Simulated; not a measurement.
## Relaxing KH in the rocksalt type

First guess:

```
CELL_PARAMETERS angstrom
0.00000 2.55324 2.55324
2.55324 0.00000 2.55324
2.55324 2.55324 0.00000
ATOMIC_POSITIONS crystal
K 0.00000 0.00000 0.00000
H 0.50000 0.50000 0.50000
```

The calculation used an electronic-structure code, DFT, PBE, PAW with the program's default frozen-core files, scalar-relativistic.

Cell and atoms relax within the symmetry of the start on a 11×11×11 k mesh with 0.05 eV Fermi–Dirac smearing.

The start is built from a prototype, known or not as a phase of this compound; the cutoff is 420 eV.

Task: What is the pressure of the first guess?

Result: 8.40 GPa.

Task: What does it relax to?

Result: a = 5.695 Å, b = 5.695 Å, c = 5.695 Å, α = 90.00°, β = 90.00°, γ = 90.00° (conventional cell), 23.09 Å³ per atom:
Space group Fm-3m (No. 225). a = 5.695 Å, b = 5.695 Å, c = 5.695 Å, α = 90.00°, β = 90.00°, γ = 90.00°
| atom | site | symmetry | x | y | z |
| --- | --- | --- | --- | --- | --- |
| K | 4a | m-3m | 0.0000 | 0.0000 | 0.0000 |
| H | 4b | m-3m | 0.5000 | 0.0000 | 0.0000 |

Task: How much energy does the relaxation release?

Result: 130 meV/atom.

Time and hardware: the run behind this (2 atoms in its input) took 7.7 s on one thread (processor not recorded). The program was a development build.
